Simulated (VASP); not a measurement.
Results of a VASP single-point calculation on BaO (strained rocksalt)

POSCAR

```
Ba O
 1.0000000000000000
     0.0685839882000000    2.7850878160999999    2.7850878160999999
     2.7850878160999999    0.0685839882000000    2.7850878160999999
     2.7850878160999999    2.7850878160999999    0.0685839882000000
 Ba  O
   1   1
Cartesian
  0.0000000000000000  0.0000000000000000  0.0000000000000000
  2.8193798102000001  2.8193798102000001  2.8193798102000001
```

```
gap between bands v and c : 1.90 eV
least direct gap          : 1.90 eV
```

Band v is the last that the valence electrons fill when counted band by band, and c is the next. Levels in eV from the top of v:

```json
{"point": "Γ", "v−1": "-0.38", "v": "-0.38", "c": "3.61", "c+1": "4.40"}
{"point": "X", "v−1": "-0.18", "v": "0.00", "c": "1.90", "c+1": "6.03"}
{"point": "K", "v−1": "-0.76", "v": "-0.16", "c": "3.29", "c+1": "6.70"}
{"point": "L", "v−1": "-1.47", "v": "-1.47", "c": "4.87", "c+1": "7.04"}
{"point": "W", "v−1": "-0.23", "v": "-0.20", "c": "4.54", "c+1": "4.67"}
```

Task: Which of these levels of theory gave these results?
A. r²SCAN
B. PBE with spin–orbit coupling
C. PBE
D. PBEsol
E. HSE06
F. PBE0
G. LDA

Result: C.

The INCAR was:

```
SIGMA = 0.02
NSW = 0
LWAVE = .FALSE.
NBANDS = 15
NELM = 120
EDIFF = 1E-7
PREC = Accurate
GGA = PE
LREAL = .FALSE.
LCHARG = .FALSE.
LASPH = .TRUE.
ENCUT = 520
IBRION = -1
ISIF = 2
ISMEAR = -1
```

Cost: the PBE single point behind this (2 atoms in its input) took 36 s (wall time) on one MPI rank of Intel Xeon Platinum 8488C. Command: `mpirun -np 1 vasp_std`. The host was shared with other jobs, which can slow a run.
